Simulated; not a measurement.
**Property card for BC$_{7}$**

The calculation used DFT PBE, scalar-relativistic, plane waves, PAW.

Settings: cutoff 420 eV, Γ-centred mesh 6×6×4 on the computed 16-atom cell, Gaussian smearing of 0.10 eV; no spin polarisation.

The structure is relaxed at this level of theory with its symmetry kept, and needn't be the ground state of this composition.

```xyz
16
Lattice="5.0465 0.0000 0.0000 -2.5232 4.3704 0.0000 0.0000 0.0000 8.6307" Properties=species:S:1:pos:R:3 pbc="T T T"
B     0.0000    2.9136    0.0000
B     2.5232    1.4568    0.0000
C     3.7850    0.7283    4.3154
C     1.2618    3.6421    4.3154
C     0.0000    2.9136    4.3154
C     2.5232    2.9138    4.3154
C    -1.2618    3.6421    4.3154
C     2.5232    1.4568    4.3154
C     1.2615    0.7283    4.3154
C     0.0000    1.4566    4.3154
C     2.5232    2.9758    0.0000
C     1.3155    3.6731    0.0000
C     3.8387    0.6973    0.0000
C     0.0000    1.3946    0.0000
C     1.2078    0.6973    0.0000
C    -1.3155    3.6731    0.0000
```

- Space group: P6/mmm (No. 191)
- Volume per atom: 11.90 Å³
- Formation energy from the elements' standard states (uncorrected): +0.131 eV/atom
- Kohn–Sham band gap: zero, with almost no states at the Fermi level
- Density of states at the Fermi level: 0.0 states/eV per cell
- Orbital (Löwdin) character within 0.5 eV of the Fermi level: C 2p 66 %, B 2p 33 %

The cell holds layers, chains or molecules and no dispersion correction was added, so their binding is poorly described.

The cell was found from a proposed guess, not taken from experiment. Löwdin shares on free-atom orbitals overweight diffuse shells.

Wall-clock times with 16 atoms in the input, where recorded: PBE cell relaxation (2 runs), 19 to 22 s each; PBE single point, 62 s. They ran on one thread of Arm Neoverse V2. Launch command: `dft run input.yaml --threads 1 --pin off --max-ram 2560MiB --backend cpu --events-out ev --progress --plain --runs-dir out`. The times give a sense of scale, and aren't a controlled comparison. The hosts were shared, so the times are rough. The program was a development build.
